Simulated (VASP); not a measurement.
## A VASP 6.6.1 single-point calculation on MgSe

INCAR

```
SIGMA = 0.01
PREC = Accurate
NBANDS = 11
LREAL = .FALSE.
GGA = PE
NSW = 0
EDIFF = 1E-7
LASPH = .TRUE.
LCHARG = .FALSE.
NELM = 120
ISMEAR = 1
ENCUT = 520
IBRION = -1
LWAVE = .FALSE.
ISIF = 2
```

KPOINTS

```
KPOINTS created by Atomic Simulation Environment
0
Gamma
8 8 8
0 0 0
```

POSCAR

```
Mg Se
 1.0000000000000000
     0.0000000000000000    2.8545998267999999    2.8545998267999999
     2.8545998267999999    0.0000000000000000    2.8545998267999999
     2.8545998267999999    2.8545998267999999    0.0000000000000000
 Mg  Se
   1   1
Cartesian
  0.0000000000000000  0.0000000000000000  0.0000000000000000
  1.4272999134000000  1.4272999134000000  1.4272999134000000
```

The recommended PBE PAW datasets give the neutral cell 8 valence electrons.

Command

```
mpirun -np 1 vasp_std
```

Q: Predict the outcome of this run.

A: It converged. Results: gap between bands v and c on the k mesh 3.20 eV; least direct gap on the k mesh 3.20 eV; pressure 8.9 GPa. Band v is the last that the valence electrons fill when counted band by band, and c is the next.

OSZICAR

```
N       E                     dE             d eps       ncg     rms          rms(c)
DAV:   1     0.263439728715E+02    0.26344E+02   -0.33011E+03   638   0.570E+02
DAV:   2    -0.592567791334E+01   -0.32270E+02   -0.30922E+02   759   0.997E+01
DAV:   3    -0.766774540446E+01   -0.17421E+01   -0.17393E+01   797   0.250E+01
DAV:   4    -0.767834339146E+01   -0.10598E-01   -0.10601E-01   727   0.229E+00
DAV:   5    -0.767842985064E+01   -0.86459E-04   -0.86458E-04   779   0.203E-01    0.316E+00
DAV:   6    -0.737495244575E+01    0.30348E+00   -0.57830E-01   680   0.282E+00    0.199E+00
DAV:   7    -0.733670401751E+01    0.38248E-01   -0.25555E-01   731   0.201E+00    0.109E+00
DAV:   8    -0.734136804238E+01   -0.46640E-02   -0.12004E-02   710   0.590E-01    0.370E-01
DAV:   9    -0.734118862035E+01    0.17942E-03   -0.39171E-04   740   0.100E-01    0.177E-01
DAV:  10    -0.734127955637E+01   -0.90936E-04   -0.33811E-04   695   0.822E-02    0.280E-02
DAV:  11    -0.734128226238E+01   -0.27060E-05   -0.49368E-05   737   0.278E-02    0.189E-02
DAV:  12    -0.734128373357E+01   -0.14712E-05   -0.32602E-06   764   0.867E-03    0.177E-03
DAV:  13    -0.734128377885E+01   -0.45284E-07   -0.53698E-08   759   0.129E-03
   1 F= -.73412838E+01 E0= -.73412849E+01  d E =0.339721E-05
```

On sound settings PBE gives a gap of 3.20 eV on its mesh and a pressure of 8.9 GPa for the intended cell.

The VASP run behind this (2 atoms in its input) needed 14 s of wall time on one MPI rank of Intel Xeon Platinum 8488C. The host was shared with other jobs.
